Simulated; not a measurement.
**Stability checks on a candidate for BeB₂**

The cell was found from a structure generator's guess, not taken from experiment.

All numbers below come from an electronic-structure code, DFT PBE, scalar-relativistic, plane waves, PAW. Settings of the last relaxation (6-atom cell): 420 eV, 14×14×8 k points, Gaussian smearing of 0.10 eV, no spin polarisation.

```
Be B
1.0
     1.48495   -3.02385    0.00000
     1.48495    3.02385    0.00000
     0.00000    0.00000    5.12934
Be B
2 4
Cartesian
  1.4850 -0.5373 1.2823
  1.4850 0.5373 3.8470
  1.4850 -1.3774 4.6720
  1.4850 1.3774 2.1073
  1.4850 1.3774 0.4573
  1.4850 -1.3774 3.0220
```

The zero of energy is the elements' standard structures at the same level; no fitted shifts are applied.

Q: These tests were run: energy against the elements; phonons at Γ. What do they show?

A:

```json
{"test": "energy against the elements", "result": "−0.10 eV/atom"}
{"test": "phonons at Γ", "result": "lowest optical mode 400 cm⁻¹"}
```

It fails none of these tests. Other phases of the system weren't compared here, so this isn't yet thermodynamic stability. Phonons away from Γ weren't computed.

The run for the phonons used a 16×16×8 k mesh and Fermi–Dirac smearing of 0.15 eV.

Wall times, where recorded: PBE single point (6 atoms), 0.58 s; PBE cell relaxation (6 atoms), 21 s; PBE phonon run, 55 s. They ran on one thread of AMD EPYC 9R45 (Zen 5). The times give a sense of scale, and aren't a controlled comparison. The hosts were shared with other jobs. The program was a development build.
